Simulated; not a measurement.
Competing defect configurations in 4H-SiC, charge 0

Calculated with an electronic-structure code (density functional theory, PAW, plane waves); no spin–orbit coupling unless a column names it. Supercell Si47VC48, charge 0, a = 9.234 Å, b = 10.663 Å, c = 10.076 Å, α = 90.00°, β = 90.00°, γ = 90.00°, the single k point (¼, ¼, ¼) without its symmetry partners. All starts hold the same atoms, so total energies compare directly. Each was relaxed with PBEsol in a fixed cell.

Starts (places in fractions of the cell):
- start 1: V started on a Si site at (0.333, 0.500, 0.500) (k site)
- start 2: V started on a Si site at (0.500, 0.417, 0.250) (h site)

Problem. Which start is likely to end lowest, and by about how much?

Solution. PBEsol: start 2, by 0.01 eV over the next.

| start | PBEsol energy above the lowest (eV) | moment (μB; PBEsol) | nearest atoms at the end (Å) |
| --- | --- | --- | --- |
| start 1 | 0.01 | 1.0 | C 1.95, C 1.95, C 1.95, C 1.98 |
| start 2 | 0.00 | 1.0 | C 1.95, C 1.95, C 1.95, C 1.95 |

The two lowest structures lie within 0.01 eV by PBEsol, inside the errors of such a cell. In start 1 a level is partly filled, and a lower state may exist.

Nearest atoms count from the first placed atom, else from the first vacant site. Each end is a point of small forces, not tested as a minimum, and a lower structure may exist that no start reached.

Of two timed runs behind this (PBEsol relaxation; inputs of 96 atoms), the shorter took 6.5 s of wall time and the longer 11 s, on one NVIDIA GB200 or H100 GPU, with 4 to 8 threads of AMD EPYC 7R13 or Arm Neoverse V2. The hosts were shared with other jobs. The program was a development build.
